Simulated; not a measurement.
An input (plane waves, PAW) for ThCr2Si2-type LaIr₂Si₂ that has something wrong with it:

```yaml
crystal:
  lattice:
    - [-2.0706426339, 2.0706426339, 5.1767169676]
    - [2.0706426339, -2.0706426339, 5.1767169676]
    - [2.0706426339, 2.0706426339, -5.1767169676]
  atoms:
    - { symbol: La, position: [0.0, 0.0, 0.0] }
    - { symbol: Ir, position: [0.75, 0.25, 0.5] }
    - { symbol: Ir, position: [0.25, 0.75, 0.5] }
    - { symbol: Si, position: [0.3728592123, 0.3728592123, 0.0] }
    - { symbol: Si, position: [0.6271407877, 0.6271407877, 0.0] }
basis:
  ecutwfc: 420
  ecutrho_ratio: 4
kpoints:
  mp_grid: { grid: [0, 10, 10] }
hamiltonian:
  xc: pbe
scf:
  occupations: { method: gaussian, width: 0.05 }
  max_iter: 75
output:
  forces: true
  stress: true
magnetization:
  noncollinear: true
  spin_orbit: true
```

Launched as:
```sh
dft run input.yaml --threads 4 --pin off --max-ram 8192MiB --backend cpu --events-out ev --progress --plain --runs-dir out
```

**Question.** What is wrong with it?

**Answer.** A k-mesh with a zero. Against the sound input: kpoints.mp_grid.grid: [10, 10, 10] → [0, 10, 10] (the cap on iterations is only a precaution).

What the program printed:

```
Error: invalid value for `kpoints.mp_grid.grid`: each dimension must be in 1..=255
```

The input was refused before any iteration. It ran for 0.11 s on 4 threads of Intel(R) Xeon(R) Platinum 8488C (Sapphire Rapids), with other jobs on the host, peak memory 0.14 GiB. The run before the change (PBE with spin–orbit coupling, 420 eV, 10×10×10 mesh) gave:

```tsv
run	P (GPa)	gap on the mesh (eV)	cell moment (μB)	largest force component (eV/Å)
sound	0.0	metal	0.00 (no moment typed)	0.001
```

The start was a prototype's sites filled with these elements; the Crystallography Open Database holds the compound in this structure.
